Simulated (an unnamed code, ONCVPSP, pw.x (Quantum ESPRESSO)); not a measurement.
# Equation-of-state test of one ONCV potential (B)

boron, optimised norm-conserving Vanderbilt (ONCV), made with ONCVPSP 4.0.1.1 (patched build) (LDA (Perdew-Wang 92), scalar-relativistic). Core [He], reference 2s2 2p1. Waves: 2s: rc 1.20 bohr, ncon 5, nbas 9, qcut 5.2 1/bohr, 2 projectors, debl 1.3 Ha; 2p: rc 1.95 bohr, ncon 5, nbas 9, qcut 5 1/bohr, 2 projectors, debl 0.8 Ha. Local part: polynomial inside 1.20 bohr (lpopt 4, dvloc0 0 Ha). Core correction: Teter function, parameters optimised by the program.

Atomic tests: cutoffs needed: 12 Ha and 34 Ha (the cutoffs (Ha) at which the residual kinetic energy of the hardest occupied pseudo-wave falls to 1 and 0.1 mHa per electron) The cutoffs count occupied waves only; projector 2 of the s channel, the hardest unoccupied one, needs 61 Ha at the loose tolerance.; ghost test: no bound ghost flagged; no localised positive-energy state flagged; largest excitation error: +47 meV (all-electron minus pseudo) for 2s1 2p0, out of 4 test configurations.

Crystal test: diamond B in pw.x 7.5, no spin, 11³ k-points, Fermi–Dirac smearing 0.01 Ry, cutoffs 80/320 Ry. The reference is all-electron LAPW (unnamed code) with the same functional, mesh and smearing; V0 and B0 come from Birch–Murnaghan fits to the pressures at five volumes. Errors are pseudo minus all-electron; Δ is the rms difference of the E(V) curves that follow from these fits, minima aligned, over ±6 % about the mean V0. Mesh and smearing are coarse, so the numbers serve the comparison and aren't converged zero-temperature values; the lattice is a test structure that the element need not adopt.

All-electron: a0 = 4.003 Å (V0 = 8.02 Å³/atom), B0 = 189.6 GPa.

**Question.** How far does the potential miss the all-electron equation of state?

**Answer.** mean pressure error (GPa): -1.88; a0 (Å): 3.990; a0 error (%): -0.33; B0 error (%): +0.0; Δ (meV/atom): 3.3. The largest radius (1.95 bohr) exceeds half the bond length (1.64 bohr), so the spheres overlap, which is one possible source of error among others.

```
V (Å³/atom)  P all-electron (GPa)  P pseudo (GPa)
      7.621                 10.51            8.29
      7.821                  4.90            2.86
      8.022                 -0.11           -1.97
      8.223                 -4.58           -6.29
      8.423                 -8.58          -10.14
```

**Question.** At the middle volume, how do free energy and pressure move when the wave cutoff is lowered (ecutrho kept at four times it)?

**Answer.**

```tsv
cutoff (Ry)	shift of F (meV/atom)	shift of P (GPa)
36	+11.6	-0.14
48	+5.9	+0.04
64	+3.3	-0.13
```

Input at the middle volume:

```
&control
  calculation='scf', prefix='x', pseudo_dir='./', outdir='./tmp', tstress=.true., disk_io='low'
/
&system
  ibrav=0, nat=2, ntyp=1, ecutwfc=80, ecutrho=320, nbnd=10,
  occupations='smearing', smearing='fd', degauss=0.01
/
&electrons
  conv_thr=1e-09, mixing_beta=0.4, electron_maxstep=70
/
ATOMIC_SPECIES
B 1.0 B.UPF
CELL_PARAMETERS angstrom
  0.00000000 2.00183166 2.00183166
  2.00183166 0.00000000 2.00183166
  2.00183166 2.00183166 0.00000000
ATOMIC_POSITIONS crystal
B 0.0000 0.0000 0.0000
B 0.2500 0.2500 0.2500
K_POINTS automatic
11 11 11 0 0 0
```

```bash
pw.x < B.scf.in > B.scf.out
```

Lines of the output:

```
Message from routine setup:
     using ibrav=0 with symmetry is DISCOURAGED, use correct ibrav instead
     lattice parameter (alat)  =       5.3498  a.u.
     unit-cell volume          =     108.2703 (a.u.)^3
     number of electrons       =         6.00
     number of Kohn-Sham states=           10
     kinetic-energy cutoff     =      80.0000  Ry
     charge density cutoff     =     320.0000  Ry
     scf convergence threshold =      1.0E-09
     Exchange-correlation= SLA  PW   NOGX NOGC
     number of k points=    56  Fermi-Dirac smearing, width (Ry)=  0.0100
     iteration #  1     ecut=    80.00 Ry     beta= 0.40
     total energy              =     -16.93905865 Ry
     estimated scf accuracy    <       0.04252578 Ry
     iteration #  2     ecut=    80.00 Ry     beta= 0.40
     total energy              =     -16.93493892 Ry
     estimated scf accuracy    <       0.01087292 Ry
     iteration #  3     ecut=    80.00 Ry     beta= 0.40
     total energy              =     -16.93590464 Ry
     estimated scf accuracy    <       0.00004861 Ry
     iteration #  4     ecut=    80.00 Ry     beta= 0.40
     total energy              =     -16.93591426 Ry
     estimated scf accuracy    <       0.00000496 Ry
     iteration #  5     ecut=    80.00 Ry     beta= 0.40
     total energy              =     -16.93591485 Ry
     estimated scf accuracy    <       0.00000003 Ry
     iteration #  6     ecut=    80.00 Ry     beta= 0.40
     total energy              =     -16.93591486 Ry
     estimated scf accuracy    <       0.00000002 Ry
     iteration #  7     ecut=    80.00 Ry     beta= 0.40
     the Fermi energy is     6.6480 ev
!    total energy              =     -16.93591486 Ry
     estimated scf accuracy    <          1.2E-10 Ry
     smearing contrib. (-TS)   =      -0.00428696 Ry
     The total energy is F=E-TS. E is the sum of the following terms:
     one-electron contribution =       5.53945861 Ry
     hartree contribution      =       0.57965741 Ry
     xc contribution           =     -10.23491260 Ry
     ewald contribution        =     -12.81583132 Ry
     convergence has been achieved in   7 iterations
          total   stress  (Ry/bohr**3)                   (kbar)     P=      -19.72
```

The run at the middle volume (56 k-points, 7 iterations) took about 9.8 s on one core of a shared host (Neoverse-N1, 64 threads, 124 GiB, load 52).
